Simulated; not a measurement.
Theory: DFT PBE, scalar-relativistic, plane waves, PAW. Settings: cutoff 420 eV, Γ-centred meshes spaced at most about 0.3 Å⁻¹, and about 0.25 Å⁻¹ or finer for metals (2π included), Gaussian smearing. No spin polarisation.

These are static total energies at zero pressure.

Two relaxed structures of Cd₃InO:

A.

```yaml
crystal:
  lattice:
    - [3.22914, 0.00000, 0.00000]
    - [0.00000, 5.80941, 0.00000]
    - [0.00000, 0.00000, 5.93665]
  atoms:
    - { symbol: Cd, position: [0.00000, 0.00000, 0.26897] }
    - { symbol: Cd, position: [0.00000, 0.00000, 0.73103] }
    - { symbol: Cd, position: [0.00000, 0.50000, 0.00000] }
    - { symbol: In, position: [0.00000, 0.50000, 0.50000] }
    - { symbol: O, position: [0.50000, 0.00000, 0.00000] }
```

B.

```yaml
crystal:
  lattice:
    - [4.72352, 0.00000, 0.00000]
    - [0.00000, 4.72352, 0.00000]
    - [0.00000, 0.00000, 4.72352]
  atoms:
    - { symbol: Cd, position: [0.50000, 0.00000, 0.50000] }
    - { symbol: Cd, position: [0.50000, 0.50000, 0.00000] }
    - { symbol: Cd, position: [0.00000, 0.50000, 0.50000] }
    - { symbol: In, position: [0.00000, 0.00000, 0.00000] }
    - { symbol: O, position: [0.50000, 0.50000, 0.50000] }
```

Problem. Which form is favoured at zero pressure, and by what margin per atom?

Solution. A is lower, by 110 meV/atom. A has space group Pmmm (No. 47), 22.3 Å³/atom and no gap on its mesh; B has the antiperovskite type, space group Pm-3m (No. 221), 21.1 Å³/atom and no gap. Counting Cd or In atoms around O (for each partner element, those within 1.25 times its shortest distance or 1.15 times the sum of covalent radii, where it is the nearest in units of that sum or under 1.3), A has O 4 and B has O 6. The lower one is the more open, so pressure narrows the difference. Both come from invented guesses.

Cells relaxed within their symmetry can be saddle points.
